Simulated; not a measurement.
# Relaxing ruthenium (omega (AlB2-type))

Theory: DFT, LDA (PW92), plane waves (420 eV) with PAW, scalar-relativistic. The PAW files were generated under PBE, with cores re-solved for the functional.

k-point mesh 9×9×12, Fermi-Dirac smearing 0.1 eV, no spin polarisation. Cell and atoms relax.

Starting structure:

```yaml
crystal:
  lattice:
    - [4.2469224303, 0.0, 0.0]
    - [-2.1234612151, 3.6779427125, 0.0]
    - [0.0, 0.0, 2.6033634498]
  atoms:
    - { symbol: Ru, position: [0.0, 0.0, 0.0] }
    - { symbol: Ru, position: [0.3333333333, 0.6666666667, 0.5] }
    - { symbol: Ru, position: [0.6666666667, 0.3333333333, 0.5] }
hamiltonian:
  xc: lda
  pseudopotentials:
    kind: paw
    paw:
      Ru: "pseudopotentials/Ru.paw"
basis:
  ecutwfc: 420
  fft_grid_basis: typed
kpoints:
  mp_grid: { grid: [9, 9, 12], shift: [0, 0, 0] }
magnetization:
  spin_polarized: false
scf:
  occupations: { method: fermi_dirac, width: 0.1 }
relax:
  max_steps: 60
  f_tol: 0.01
  cell: {}
```

Problem. The pressure at the start is -4.1 GPa. By how much does the volume change?

Solution. From 13.55 to 13.41 Å³ per atom, -1.1 %. The final cell has a = 4.199 Å, c = 2.634 Å (c/a = 0.627).

Problem. How much energy does the relaxation gain?

Solution. 9.4 meV per atom.

Path of the relaxation (the plane waves are chosen anew near the end, which can shift the energy a little):

| step | E − E(final) (meV/atom) | V (Å³/atom) | P (GPa) | max force (eV/Å) |
| --- | --- | --- | --- | --- |
| 0 | 9.39 | 13.555 | -4.10 | 0.000 |
| 1 | 3.05 | 13.249 | 4.45 | 0.000 |
| 2 | 0.05 | 13.433 | -0.67 | 0.000 |
| 3 | -0.02 | 13.406 | 0.01 | 0.000 |
| 4 | -0.02 | 13.406 | 0.00 | 0.000 |
| 5 | 0.00 | 13.406 | 0.00 | 0.000 |

The run behind this (3 atoms in its input) took 16 s on 2 threads (processor not recorded). The program was a development build.
